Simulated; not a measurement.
**NaLiCl: stable or not**

It was reached by relaxing an invented guess, and it needn't be the stable form of this composition.

Theory: DFT PBE, scalar-relativistic, plane waves, PAW. Settings of the last relaxation (6-atom cell): 420 eV, 12×12×4 k points, Gaussian smearing of 0.10 eV, no spin polarisation.

```cif
data_structure
_symmetry_space_group_name_H-M 'P6_3mc'
_symmetry_Int_Tables_number 186
_cell_length_a 3.7007
_cell_length_b 3.7007
_cell_length_c 12.7311
_cell_angle_alpha 90.000
_cell_angle_beta 90.000
_cell_angle_gamma 120.000
_cell_volume 151.00
loop_
_atom_site_label
_atom_site_type_symbol
_atom_site_symmetry_multiplicity
_atom_site_Wyckoff_symbol
_atom_site_fract_x
_atom_site_fract_y
_atom_site_fract_z
_atom_site_occupancy
Na1 Na 2 b 0.66667 0.33333 0.05921 1
Li1 Li 2 a 0.00000 0.00000 0.30042 1
Cl1 Cl 2 b 0.66667 0.33333 0.39036 1
```

The zero of energy is the elements' standard structures at the same level (Cl₂ as a molecule); no fitted shifts are applied.

Question: These tests were run: energy against the elements; phonons on a 2×2×1 q mesh. What do they show?

Answer:

```tsv
test	result
energy against the elements	−1.13 eV/atom
phonons on a 2×2×1 q mesh	no imaginary mode on the mesh
```

It fails none of these tests. Whether a mixture of other phases lies lower isn't tested here.

No dispersion correction is applied, so the spacing and binding between layers, chains or molecules are poorly described. The run for the phonons used a 12×12×4 k mesh and Fermi–Dirac smearing of 0.15 eV.

Wall times, where recorded: PBE single point (6 atoms), 4.3 s; PBE cell relaxation (2 runs, 6 atoms), 67 s to 2.6 min each; PBE phonon run, 15 min. They ran on one thread of Arm Neoverse V1. Launch command: `dft run input.yaml --threads 1 --pin off --max-ram 2560MiB --backend cpu --events-out ev --progress --plain --runs-dir out`. The times give a sense of scale, and aren't a controlled comparison. The hosts were shared with other jobs. The program was a development build.
